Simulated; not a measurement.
# Structures of CsPdC₃: which is lowest?

Plane-wave DFT with scalar-relativistic PAW potentials, cutoff 420 eV, Γ-centred meshes chosen by cell and gap, Gaussian smearing with energies taken to zero width. Every cell was relaxed (cell and atoms) in a run of its own, within the symmetry of its start. Functional: PBE.

Relaxed structures (starts from databases or built by putting these elements on another compound's sites):
A. Pm-3m, 5 atoms in the computed cell, a = 4.272 Å; sites (symmetry × multiplicity) Cs m-3m × 1, Pd m-3m × 1, C 4/mm.m × 3; start: built
B. P4mm, 5 atoms in the computed cell, a = 3.722 Å, c = 7.118 Å; sites (symmetry × multiplicity) Cs 4mm × 1, Pd 4mm × 1, C 2mm. × 2 + 4mm × 1; start: built

Rank them by energy. Could pressure change the order?

```csv
structure,group,E − E(lowest) (meV/atom),V (Å³/atom),gap on mesh (eV)
B,P4mm,0.0,19.72,0.00
A,Pm-3m,381,15.59,0.00
```

B is lowest, 381 meV/atom under A. A is denser by 4.13 Å³/atom, so pressure favours it: ΔE/ΔV, with ΔE in eV and 1 eV/Å³ = 160.2 GPa, gives about 15 GPa for equal enthalpy if both cells were rigid, a rough figure since the two compress differently. Other structures may lie lower than all of these, and vibrations aren't counted.

Spin-orbit coupling is left out, which matters for the bands of heavy elements.

Time and hardware: of two timed runs behind this (PBE cell relaxation; inputs of 5 atoms), the shorter needed 21 s of wall time and the longer 99 s, on one thread of Arm Neoverse V1. Launch command: `dft run input.yaml --threads 1 --pin off --max-ram 2560MiB --backend cpu --events-out ev --progress --plain --runs-dir out`. The hosts were shared, and the program was a development build.
